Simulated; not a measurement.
**¹⁷O NMR of the central transition in Ca₄Al₆WO₁₆**

Cell: a COD entry, its atoms then relaxed with PBE in this cell.

Space group I-43m (No. 217); a = 9.2900 Å.

```csv
site,Wyckoff,site symmetry,x,y,z
Ca,8c,.3m,0.2467,0.2467,0.2467
Al,12d,-4..,0.2500,0.5000,0.0000
W,2a,-43m,0.0000,0.0000,0.0000
O12,24g,..m,0.1517,0.4496,0.1517
O24,8c,.3m,0.3891,0.3891,0.3891
```

One atom of each set is listed; the run and its k-mesh use a cell of 27 atoms with edges of 8.05, 8.05, 8.05 Å.

All values are calculated (DFT, r2SCAN, plane waves and PAW, scalar-relativistic, 500 eV cutoff, Γ-centred 4×4×4 k-points, Fermi–Dirac smearing 0.02 eV), not measured.

¹⁷O has I = 5/2 and Q = -25.58 mb (Pyykkö 2018); at 9.4 T its Larmor frequency is ν₀ = 54.3 MHz. Only the quadrupole interaction is simulated: positions count from each site's isotropic chemical shift, and J coupling is left out, as are shift anisotropy and dipolar coupling, which fast spinning averages.

(1) What does the ¹⁷O spectrum (fast magic-angle spinning) show for each site?

Answers

(1) 

| site | first shell | C_Q (MHz) | η | P_Q (MHz) | δ_QIS (ppm) | breadth (kHz) |
| --- | --- | --- | --- | --- | --- | --- |
| O12 | 2 Al at 1.74 Å, 1 Ca at 2.26 Å; also 1 Ca at 3.07 Å | -1.61 | 0.38 | 1.65 | -5.56 | 0.698 |
| O24 | 1 W at 1.79 Å, 1 Ca at 2.29 Å, angle 180° | -0.803 | 0.00 | 0.803 | -1.31 | 0.153 |

δ_QIS = −(ν_Q²/30ν₀²)[I(I+1) − 3/4](1 + η²/3) × 10⁶ ppm with ν_Q = 3|C_Q|/[2I(2I−1)]; it falls as 1/B₀² in ppm, and the breadth as 1/B₀ in kHz.

An axis of threefold or higher order runs through O24, so V_zz lies along it and η is zero.

The largest force is 0.5 eV/Å, so the atoms aren't at the calculated equilibrium and relaxing them would move these values. Without spin–orbit coupling the gradients at and beside W can be off by some per cent, at some sites by more. The database positions were far from equilibrium, so the relaxed structure may not be the compound's real one.

Cost: the run behind this (27 atoms in its input) took 47 s (wall time) on one thread of Intel Xeon Platinum 8559C (Emerald Rapids), with a peak memory of 1.6 GiB. The command was `dft run input.yaml --threads 1 --pin off --max-ram 3072MiB --backend cpu --events-out ev --progress --plain --runs-dir out`. The host was shared, so the time is rough. The program was a development build.
